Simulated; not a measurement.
## Phases of GaSb at 12 GPa

Structure types of GaSb are relaxed in primitive cells with their symmetry kept at 12 GPa, on PAW files; LAPW relaxes the small cells further and takes the PAW cell for the others (marked *). The enthalpy is E + pV at zero temperature, without zero-point motion. Only the types listed were tried, and differences under about 5 meV/atom are mesh noise. The real phase may be another.

All numbers are PBE results (scalar-relativistic) from the program, with Fermi–Dirac smearing of 0.05 eV, no spin polarisation. Methods: LAPW: all electrons, basis error target 0.5 meV/atom; PAW: frozen-core files, cutoff 420 eV.

k meshes: rocksalt 13×13×13, CsCl 13×13×13, zincblende 11×11×11, wurtzite 9×9×5, NiAs 10×10×6.

Spin–orbit coupling is left out, which matters for the heavy atoms.

Task: Which type is lowest in enthalpy, and by how much?

Result: rocksalt, 27 meV/atom below NiAs. The whole table:

| start type | ends as | a, b, c (Å) | V (Å³/atom) | H − H(lowest), LAPW (meV/atom) | same, PAW |
| --- | --- | --- | --- | --- | --- |
| rocksalt | rocksalt, Fm-3m | 5.513, 5.513, 5.513 | 20.95 | 0.0 | 0.0 |
| CsCl | CsCl, Pm-3m | 3.420, 3.420, 3.420 | 20.01 | 28.9 | 28.9 |
| zincblende | zincblende, F-43m | 5.859, 5.859, 5.859 | 25.14 | 150.3 | 150.8 |
| wurtzite* | wurtzite, P6_3mc | 4.123, 4.123, 6.824 | 25.11 | 161.5 | 162.1 |
| NiAs* | NiAs, P6_3/mmc | 3.706, 3.706, 7.040 | 20.93 | 26.7 | 26.7 |

Task: Split the lead of rocksalt over NiAs into energy and pV.

Result: For NiAs less rocksalt: ΔE = +27.9 meV/atom, and p·ΔV = 12 GPa × -0.0155 Å³ × 6.242 meV/(GPa·Å³) = -1.2 meV/atom, together 26.7 meV/atom. rocksalt wins by its internal energy, though it is the less dense.

Cost: 10 timed runs behind this (inputs of 2 to 4 atoms) took 8.5 s to 2.2 min of wall time each (median 60 s), on one thread of Arm Neoverse V2. Launch command: `dft run input.yaml --threads 1 --pin off --max-ram 3584MiB --backend cpu --events-out ev --progress --plain --runs-dir out`. The hosts were shared, and the program was a development build.
